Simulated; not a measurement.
# ScF3 (ReO3 type): zero-pressure volume and bulk modulus with r²SCAN + D4

One table from this session's results is given with a row withheld; the runs are named, their logs left out.

Computed with an electronic-structure code (DFT r²SCAN + D4, scalar-relativistic, plane waves, PAW, unless a step's input says otherwise).

## Starting point

It takes space group Pm-3m (No. 221, cubic). Conventional cell: a = 4.012 Å, b = 4.012 Å, c = 4.012 Å, α = 90.00°, β = 90.00°, γ = 90.00°. Sc (site symmetry m-3m) is surrounded by 6 F at 2.01 Å. F (site symmetry 4/mmm) is surrounded by 2 Sc at 2.01 Å.

Structure file:

```cif
data_structure
_symmetry_space_group_name_H-M 'P 1'
_symmetry_Int_Tables_number 1
_cell_length_a 4.0125
_cell_length_b 4.0125
_cell_length_c 4.0125
_cell_angle_alpha 90.000
_cell_angle_beta 90.000
_cell_angle_gamma 90.000
_cell_volume 64.60
loop_
_atom_site_label
_atom_site_type_symbol
_atom_site_fract_x
_atom_site_fract_y
_atom_site_fract_z
_atom_site_occupancy
Sc1 Sc 0.00000 0.00000 0.00000 1
F1 F 0.50000 0.00000 0.00000 1
F2 F 0.00000 0.00000 0.50000 1
F3 F 0.00000 0.50000 0.00000 1
```

At PBE, an earlier run found 3.66 GPa for this cell of 16.150 Å³/atom (6×6×6 mesh), mesh gap 6.35 eV. The cell is compressed at this level.

The first run:

Input file input.yaml:

```yaml
crystal:
  lattice:
    - [4.012452858, 0.0, 0.0]
    - [0.0, 4.012452858, 0.0]
    - [0.0, 0.0, 4.012452858]
  atoms:
    - { symbol: Sc, position: [0.0, 0.0, 0.0] }
    - { symbol: F, position: [0.5, 0.0, 0.0] }
    - { symbol: F, position: [0.0, 0.0, 0.5] }
    - { symbol: F, position: [0.0, 0.5, 0.0] }
basis:
  ecutwfc: 500
  ecutrho_ratio: 4
kpoints:
  mp_grid: { grid: [6, 6, 6] }
hamiltonian:
  xc: r2scan
  dispersion: d4
scf:
  occupations: { method: gaussian, width: 0.05 }
output:
  forces: true
  stress: true
  eigenvalues: true
```

On the command line:

```sh
dft run input.yaml --threads 4 --pin off --max-ram 8192MiB --backend cpu --events-out ev --progress --plain --runs-dir out
```

Among the steps run: At the given cell; Stepping to 16.249 Å³/atom; Stepping to 16.297 Å³/atom; Volume × 0.98 of the new zero; Volume × 1.02 of the new zero; Volume × 0.96 of the new zero; Volume × 1.04 of the new zero.

One table of the session follows, with a row left open; its other results are not shown here.

It belongs to the step «Energy and pressure against volume». 

```
volume (Å³/atom)  energy (meV/atom)  pressure (GPa)
          15.645               8.70            4.44
          15.971                  ?               ?
          16.297               0.00            0.00
          16.623               1.95           -1.89
          16.949               7.54           -3.58
```

**Question.** Estimate the row for volume (Å³/atom) = 15.971.

Worked estimate for «energy (meV/atom)». A straight line through the neighbours (15.645, 8.70) and (16.297, 0.00) gives 8.70 + (0.00 − 8.70) × (15.971 − 15.645) / (16.297 − 15.645) = 4.35; a parabola fitted to 3 rows on both sides gives 2.25.

**Answer.** energy (meV/atom): 2.11; pressure (GPa): 2.10. In «energy (meV/atom)» the line misses by +2.24 and the parabola by +0.14.

Timing: 8 of the runs behind this (inputs of 4 atoms) took 0.53 to 1.3 s of wall time each (median 1.3 s), on 4 threads of Arm Neoverse V1. Among them: PBE single point, 0.53 s. The hosts were shared, so the times are rough. The program was a development build.
